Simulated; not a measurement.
# GeSe₂: frozen-core PAW against all-electron methods

```xyz
3
Lattice="0.0000 3.2990 3.2990 3.2990 0.0000 3.2990 3.2990 3.2990 0.0000" Properties=species:S:1:pos:R:3 pbc="T T T"
Ge    0.0000    0.0000    0.0000
Se    1.6495    1.6495    1.6495
Se    4.9485    4.9485    4.9485
```

Atom numbers follow the list: Ge1, Se2, Se3.

The cell was built from the fluorite type and relaxed in the same program, and has space group Fm-3m; it needn't be a known or the stable phase.

Levels of theory: DFT, PBE, PAW with the program's default frozen-core files, scalar-relativistic; DFT, PBE, all-electron LAPW, scalar-relativistic.

For PAW: a Γ-centred 13×13×13 k mesh, Fermi–Dirac smearing of 0.05 eV, cutoff 420 eV, no spin polarisation. LAPW targets a basis error of 1 meV/atom. The runs share mesh, smearing and spin set-up. Plane-wave (PAW) pressures include the program's estimate of the Pulay term.

Stress and pressure are positive in compression.

Levels count from the Fermi level.

PAW results:

| quantity | PAW |
| --- | --- |
| pressure (GPa) | 0.03 |
| highest filled level at X (eV) | -1.840 |
| lowest empty level at X (eV) | 0.492 |
| highest filled level at Γ (eV) | -1.464 |
| lowest empty level at Γ (eV) | 2.022 |
| highest filled level at K (eV) | -0.292 |
| lowest empty level at K (eV) | 0.962 |

What does LAPW (all electrons) give for the same quantities?


```csv
quantity,LAPW
pressure (GPa),0.04
highest filled level at X (eV),-1.840
lowest empty level at X (eV),0.492
highest filled level at Γ (eV),-1.464
lowest empty level at Γ (eV),2.022
highest filled level at K (eV),-0.292
lowest empty level at K (eV),0.962
```

Of two timed runs behind this (inputs of 3 atoms), the shorter took 26 s of wall time and the longer 52 s, on one thread (processor not recorded). The program was a development build.
